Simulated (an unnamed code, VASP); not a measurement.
**Cross-check of SiGe2 between VASP and the unnamed code**

Aim: how closely do two programs agree when they are given the same cell, functional and k mesh? The cell is generated by rule, not measured, and may not be a known phase. The cell is taken from a series of runs on this material, whose earlier steps may have relaxed, scaled, displaced or heated it; both programs get it as it stands.

Program: the unnamed code. Level of theory: plane waves, with VASP 6.6.1 beside it; r2SCAN. Results are calculated unless marked as measured.

The structure was built from a prototype and need not be the compound's stable phase.

### 1. Starting point

It takes space group Ibam (No. 72, orthorhombic). The conventional cell has a = 7.478 Å, b = 10.576 Å, c = 7.478 Å, α = 90.00°, β = 90.00°, γ = 90.00°. Nearest to Si lie 4 Ge at 2.28 to 2.30 Å. Ge has 2 Si at 2.28 to 2.30 Å nearest. Ge has 2 Si at 2.29 Å nearest. Farther neighbours are not listed.

### 2. The unnamed code: single point, r2SCAN

The unnamed code runs on its default PAW (the set named soft_2) files.

A single point takes one fixed geometry, so differences don't come from the geometry; what else differs is listed under the comparison.

File input.yaml:

```yaml
crystal:
  lattice:
    - [5.2880224348, 5.2880224348, 0.0]
    - [5.2880224348, 0.0, 5.2880224348]
    - [5.2880224348, 0.0, -5.2880224348]
  atoms:
    - { symbol: Si, position: [0.0, 0.5029666414, 0.5] }
    - { symbol: Si, position: [0.0, -0.0029666414, 1.0] }
    - { symbol: Si, position: [0.5, 0.2470333586, 0.75] }
    - { symbol: Si, position: [0.5, 0.7529666414, 0.25] }
    - { symbol: Ge, position: [0.2452792321, 0.1279883587, 0.8773603839] }
    - { symbol: Ge, position: [0.2547207679, 0.6220116413, 0.3726396161] }
    - { symbol: Ge, position: [0.75, 0.1303487427, 0.875] }
    - { symbol: Ge, position: [0.75, 0.6196512573, 0.375] }
    - { symbol: Ge, position: [0.2547207679, 0.6232675909, 0.8726396161] }
    - { symbol: Ge, position: [0.2452792321, 0.1267324091, 0.3773603839] }
    - { symbol: Ge, position: [0.75, 0.1303487427, 0.375] }
    - { symbol: Ge, position: [0.75, 0.6196512573, 0.875] }
kpoints:
  mp_grid: { grid: [8, 8, 8] }
hamiltonian:
  xc: r2scan
scf:
  occupations: { method: methfessel_paxton, width: 0.2 }
output:
  forces: true
  stress: true
  eigenvalues: true
```

Started as:

```console
$ dft run input.yaml --threads 8 --pin off --max-ram 14336MiB --backend cpu --events-out ev --progress --plain --runs-dir out
```

Numbers of over 12 decimals in the logs are rounded to 6 here.

What it wrote:

```text
Engine: dft, aarch64-unknown-linux-gnu
Pseudopotentials: kind: paw
Pseudopotential: Si, paw, valence charge 4, recommended cutoff 500 eV (meta_gga), Si.paw
Pseudopotential: Ge, paw, valence charge 14, recommended cutoff 500 eV (meta_gga), Ge.paw
Functional definition: r2SCAN
  parameter k0 = 0.174
  parameter k1 = 0.065
  parameter a1 = 4.9479
  exchange = r2scan_x(k0 = k0, k1 = k1, a1 = a1)
  correlation = r2scan_c
Crystal: 12 atoms, lattice volume = 295.740 Å³
Basis set: ecut = 500 eV, 7583 PW (Γ), exchange–correlation on 240×240×240 points (64 copies of the dense FFT grid, shifted against one another)
Bands: 77, of which v1, the nominal top of the filled ones, is band 64 counted from 1 (63 counted from 0)
Symmetry: 8 space group operations
Space group: Ibam (ITA 72), of the structure as read, at distance tolerance 6.7e-5 Å
k-points: 95 of 512
Non-local potential: Si, projectors of the file, l = 0: 2, l = 1: 2, l = 2: 2
Non-local potential: Ge, projectors of the file, l = 0: 2, l = 1: 2, l = 2: 3, l = 3: 1
PAW form: soft (Blöchl's): semilocal exchange-correlation on the pseudo side does not see the compensation charge
PAW frozen core: Si, regenerated for the run's functional (the file was generated under x = pbe(κ = 0.804, μ = 0.219515), c = pbe(β = 0.066725))
PAW frozen core: Ge, regenerated for the run's functional (the file was generated under x = pbe(κ = 0.804, μ = 0.219515), c = pbe(β = 0.066725))
PAW one-centre angular grid: Si, 302 points (default); XC on 160 Gauss nodes
PAW one-centre angular grid: Ge, 590 points (default); XC on 160 Gauss nodes
Initial density: superposition of atomic densities (neutral atoms: chi_scale 0, normalization atom), corrected by the library's trained network
Initial wavefunctions: pseudopotential atomic-orbital guess
Functional: x = r2scan, c = r2scan; τ floored in thin density (d = 2e-4 eV/Å³)
SCF iter   1: F=—  HF=-36966.937578 eV  |F-HF|=—  |Δ(HF+E_count)|=         —  Δρ=7.79e-3  dr2=1.60e-1  dr2_τ=3.03e-2  ethr=1.77e-3  ⟨swp⟩=6.5  Hψ=27859  notcnv=0
preconditioner: auto → Kerker (q_TF=auto, 2.373 Å⁻¹)  [metal: Δε(μ)=0.004 eV  Ē_g=7.422 eV  σ=0.200 eV  W_gap=0.02  n_scr=58 (ndim 8)  ℏωp=15.0 eV  f_vac=0.000  D(μ)=7.57/eV (n_scr^D=58)]
SCF iter   2: F=—  HF=-36966.999131 eV  |F-HF|=—  |Δ(HF+E_count)|=   6.16e-2  S|Δr|=    0.00e0  Δρ=3.98e-3  dr2=5.38e-2  dr2_τ=1.94e-4  ethr=1.25e-4  ⟨swp⟩=2.0  Hψ=14561  notcnv=0
SCF iter   3: F=—  HF=-36966.992295 eV  |F-HF|=—  |Δ(HF+E_count)|=   6.84e-3  S|Δr|=    0.00e0  Δρ=2.12e-3  dr2=1.47e-2  dr2_τ=1.11e-4  ethr=4.20e-5  ⟨swp⟩=2.2  Hψ=9246  notcnv=0
SCF iter   4: F=—  HF=-36966.990245 eV  |F-HF|=—  |Δ(HF+E_count)|=   2.05e-3  S|Δr|=    0.00e0  Δρ=3.12e-4  dr2=3.69e-4  dr2_τ=2.97e-6  ethr=1.15e-5  ⟨swp⟩=2.0  Hψ=9337  notcnv=0
SCF iter   5: F=—  HF=-36966.990483 eV  |F-HF|=—  |Δ(HF+E_count)|=   2.37e-4  S|Δr|=    0.00e0  Δρ=1.14e-4  dr2=7.41e-5  dr2_τ=3.12e-7  ethr=2.88e-7  ⟨swp⟩=3.0  Hψ=14416  notcnv=0
SCF iter   6: F=—  HF=-36966.990513 eV  |F-HF|=—  |Δ(HF+E_count)|=   3.00e-5  S|Δr|=    0.00e0  Δρ=3.08e-5  dr2=6.31e-6  dr2_τ=4.89e-8  ethr=5.79e-8  ⟨swp⟩=2.3  Hψ=12981  notcnv=0
SCF iter   7: F=—  HF=-36966.990516 eV  |F-HF|=—  |Δ(HF+E_count)|=   3.79e-6  S|Δr|=    0.00e0  Δρ=1.04e-5  dr2=4.89e-7  dr2_τ=1.88e-9  ethr=4.93e-9  ⟨swp⟩=3.0  Hψ=14460  notcnv=0  defer=6
SCF iter   8: F=—  HF=-36966.990517 eV  |F-HF|=—  |Δ(HF+E_count)|=   3.43e-7  S|Δr|=    0.00e0  Δρ=4.07e-6  dr2=1.06e-7  dr2_τ=3.90e-10  ethr=7.81e-11  ⟨swp⟩=11.6  Hψ=32659  notcnv=0
SCF iter   9: F=-36966.990517 eV  HF=-36966.990517 eV  |F-HF|=1.53e-8  |Δ(HF+E_count)|=   1.91e-8  S|Δr|=    0.00e0  Δρ=1.94e-6  dr2=2.88e-8  dr2_τ=9.02e-11  ethr=7.81e-11  ⟨swp⟩=4.0  Hψ=22279  notcnv=0
SCF 1 converged in 9 iterations: F = -36966.990517 eV  dr2 = 2.88e-8
  greatest PAW one-centre occupation: 0.998 electrons in one spin orbital (limit 2), on the Ge atom at site 11 (counted from 0), in its partial waves of l = 2
SCF converged after 9 iterations
Stability not checked: this state was not tested for a lower state beside it, because cold or Methfessel-Paxton smearing, or corrected tetrahedra, fill the levels in a way that the test cannot read (fill_not_monotonic; see scf.lower_state_search)
Free energy (F): -36966.990517 eV
Harris-Foulkes:  -36966.990517 eV  (|F-HF|=1.53e-8)
Internal energy: -36966.980546 eV  (E = F + TS)
E sigma→0 (E₀):  -36966.988024 eV
Entropy (-TS):   -0.009971 eV (-0.831 meV/atom)
Fermi energy:    6.475997 eV
Step filling:    the computed levels leave a gap of 0.0043 eV = 0.0 smearing widths at the electron count; against every level under it full and every level over it empty, smearing changes F+E_penalty+E_count by -6.904 meV and its σ→0 estimate by -4.411 meV
--- Per-component energies (eV) ---
  E_band       = -1493.177957
  E_kinetic    = 1036.107188
  E_local      = -20827.567764  (includes V_loc(G=0)·N_el)
  E_nonlocal   = 3442.251690
  E_hartree    = 9063.953945
  E_xc         = -749.474691
  E_vxc        = -731.047797  (∫ρ·V_xc dr)
  E_paw        = -18331.609542  (= ΣΔE_a)
  E_vpaw       = -2580.494621  (= ΣTr[D̂ρ^β])
  E_aug_tail   = 0.000177  (compensation charges beyond the density's cutoff)
  E_vtau       = 39.668846  (kinetic-family band-sum trace: ∫τ·v_τ [+ j·A + Jᵃ·Aᵃ] dr)
  E_ewald      = -10591.649691
  E_core_change = -8.991858  (= ΣΔE_core)
  E_smearing   = -0.009971  (= −TS)
  E_closure    = 0.000000  (closes the sum)
  Σ components = -36966.990517   (vs F -36966.990517, Δ=0.00e0)
--- Forces (eV/Å), atoms counted from 1 ---
  atom   1  Si     0.04512462    -0.00310736     0.04512462
  atom   2  Si    -0.04512462    -0.00310736    -0.04512462
  atom   3  Si    -0.04512462     0.00310736    -0.04512462
  atom   4  Si     0.04512462     0.00310736     0.04512462
  atom   5  Ge     0.01963316    -0.20697632     0.01963316
  atom   6  Ge    -0.01963316     0.20697632    -0.01963316
  atom   7  Ge     0.22397640    -0.00000000     0.22397640
  atom   8  Ge    -0.22397640    -0.00000000    -0.22397640
  atom   9  Ge     0.01963316     0.20697632     0.01963316
  atom  10  Ge    -0.01963316    -0.20697632    -0.01963316
  atom  11  Ge     0.22397640    -0.00000000     0.22397640
  atom  12  Ge    -0.22397640    -0.00000000    -0.22397640
  max |Σ_I F_I| component: 5.90e-17 eV/Å
--- Stress (GPa, compression-positive) ---
       -0.096227       0.000000       0.005055
        0.000000      -0.058455      -0.000000
        0.005055      -0.000000      -0.096227
  P = ⅓ Tr σ = -0.0836 GPa (-0.836 kbar)
--- Band table (eV; the first three rows and the last of 95) ---
  k-point 0: bands = [... 60 lower, 5.7837, 5.8011, 6.6788, 7.4467, 7.4511, 7.4533, 8.0832, 8.0856, ... 9 higher]
  k-point 1: bands = [... 60 lower, 5.7155, 5.7474, 6.9786, 6.9830, 7.2614, 7.4980, 7.9359, 8.0163, ... 9 higher]
  k-point 2: bands = [... 60 lower, 5.5230, 5.9004, 6.4387, 6.4420, 7.0369, 7.4833, 7.5012, 7.6160, ... 9 higher]
  k-point 94: bands = [... 60 lower, 4.8465, 4.8535, 5.9065, 5.9091, 6.6878, 6.6964, 7.0916, 7.0989, ... 9 higher]
```

Elapsed: 76 s, on 8 threads of Arm Neoverse N1, shared host; peak memory 3.7 GiB.

The column dr2 measures how far the density is from self-consistency, as an energy; F and HF (Harris–Foulkes) agree once it is small.

The run ends at a pressure of -0.08 GPa, with forces up to 0.32 eV/Å.

### 3. VASP: single point, r2SCAN

The same cell, functional, mesh and smearing now go to VASP, with its own data sets.

Lines of VASP's logs that name or quote its potential files are left out.

File INCAR:

```
SYSTEM = SiGe2
PREC = Accurate
ENCUT = 550
EDIFF = 1E-06
NELM = 120
ISMEAR = 1
SIGMA = 0.2
LREAL = .FALSE.
ALGO = Normal
METAGGA = R2SCAN
LASPH = .TRUE.
NBANDS = 79
LORBIT = 11
LWAVE = .FALSE.
LCHARG = .FALSE.
ISIF = 2
GGA_COMPAT = .FALSE.
LMIXTAU = .TRUE.
KPAR = 2
```

File POSCAR:

```
SiGe2
1.0
    5.2880224348      5.2880224348      0.0000000000
    5.2880224348      0.0000000000      5.2880224348
    5.2880224348      0.0000000000     -5.2880224348
Si Ge
4 8
Direct
    0.0000000000      0.5029666414      0.5000000000
    0.0000000000      0.9970333586      1.0000000000
    0.5000000000      0.2470333586      0.7500000000
    0.5000000000      0.7529666414      0.2500000000
    0.2452792321      0.1279883588      0.8773603840
    0.2547207679      0.6220116413      0.3726396160
    0.7500000000      0.1303487427      0.8750000000
    0.7500000000      0.6196512573      0.3750000000
    0.2547207679      0.6232675909      0.8726396160
    0.2452792321      0.1267324092      0.3773603840
    0.7500000000      0.1303487427      0.3750000000
    0.7500000000      0.6196512573      0.8750000000
```

File KPOINTS:

```
Automatic mesh
0
Gamma
8 8 8
0 0 0
```

The projector-augmented-wave data sets are Si and Ge_d (PBE family, release 64).

Started as:

```console
$ mpirun -np 2 vasp_std
```

What it wrote:

```text
[banner, memory and clock lines left out]
running    2 mpi-ranks, on    1 nodes
 distrk:  each k-point on    1 cores,    2 groups
 distr:  one band on    1 cores,    1 groups

 POSCAR found type information on POSCAR SiGe
 POSCAR found :  2 types and      12 ions
|                                                                             |
|               ----> ADVICE to this user running VASP <----                  |
|                                                                             |
|     You enforced a specific xc type in the INCAR file but a different       |
|     [... a line on the potential file left out ...]
|     I HOPE YOU KNOW WHAT YOU ARE DOING!                                     |
|                                                                             |

 LDA part: xc-table for (None), standard interpolation
 POSCAR, INCAR and KPOINTS ok, starting setup
 FFT: planning ... GRIDC
 FFT: planning ... GRID_SOFT
 FFT: planning ... GRID
 WAVECAR not read
 entering main loop
       N       E                     dE             d eps       ncg     rms          rms(c)
DAV:   1     0.165373461186E+04    0.16537E+04   -0.59350E+04 19249   0.394E+03
DAV:   2     0.207520650278E+03   -0.14462E+04   -0.13830E+04 15010   0.120E+03
DAV:   3    -0.112936971087E+03   -0.32046E+03   -0.30613E+03 15763   0.267E+02
DAV:   4    -0.146288178808E+03   -0.33351E+02   -0.32049E+02 17668   0.932E+01
DAV:   5    -0.147702901832E+03   -0.14147E+01   -0.13945E+01 16830   0.200E+01    0.106E+01
DAV:   6    -0.139588591164E+03    0.81143E+01   -0.24325E+00 16748   0.126E+01    0.633E+00
DAV:   7    -0.128245777716E+03    0.11343E+02   -0.25762E+00 16308   0.789E+00    0.190E+00
DAV:   8    -0.132501077691E+03   -0.42553E+01   -0.20647E+00 16023   0.566E+00    0.706E-01
DAV:   9    -0.133538333336E+03   -0.10373E+01   -0.57850E-01 16486   0.259E+00    0.596E-01
DAV:  10    -0.133975316804E+03   -0.43698E+00   -0.17069E-01 19990   0.237E+00    0.324E-01
DAV:  11    -0.132827096248E+03    0.11482E+01   -0.77813E-01 16351   0.321E+00    0.171E-01
DAV:  12    -0.133528396897E+03   -0.70130E+00   -0.67093E-01 15080   0.252E+00    0.151E-01
DAV:  13    -0.133520716038E+03    0.76809E-02   -0.38118E-02 17378   0.779E-01    0.137E-01
DAV:  14    -0.133523789321E+03   -0.30733E-02   -0.19479E-03 17587   0.322E-01    0.104E-01
[...]
DAV:  18    -0.133536762788E+03   -0.83952E-03   -0.18017E-04 16166   0.668E-02    0.172E-02
DAV:  19    -0.133537303884E+03   -0.54110E-03   -0.43922E-04 15977   0.116E-01    0.110E-02
DAV:  20    -0.133537342872E+03   -0.38987E-04   -0.63079E-05 17034   0.553E-02    0.107E-02
DAV:  21    -0.133537340988E+03    0.18841E-05   -0.11203E-05 12540   0.344E-02    0.954E-03
DAV:  22    -0.133537357491E+03   -0.16503E-04   -0.28610E-06 12527   0.107E-02    0.789E-03
DAV:  23    -0.133537393565E+03   -0.36075E-04   -0.15809E-05 12169   0.194E-02    0.447E-03
DAV:  24    -0.133537399433E+03   -0.58676E-05   -0.88480E-06 12365   0.162E-02    0.267E-03
DAV:  25    -0.133537399398E+03    0.34703E-07   -0.16017E-06 11358   0.119E-02
   1 F= -.13353740E+03 E0= -.13353406E+03  d E =-.100109E-01
```

[end of part 1 of 2]

[Lines on the potential files, build, host, timing and source positions are cut from VASP's logs without a mark.]

[Logs are printed without paths, hosts, clocks, repeated set-up lines and the standing remarks that a program may print on its own settings, such as how far it seeks lower states.]

[Hosts, paths, dates, database ids (printed as entryN), source tags and the programs' standing remarks are cut or masked in the printed files.]

[VASP runs that did not converge can be left out without a line of their own.]
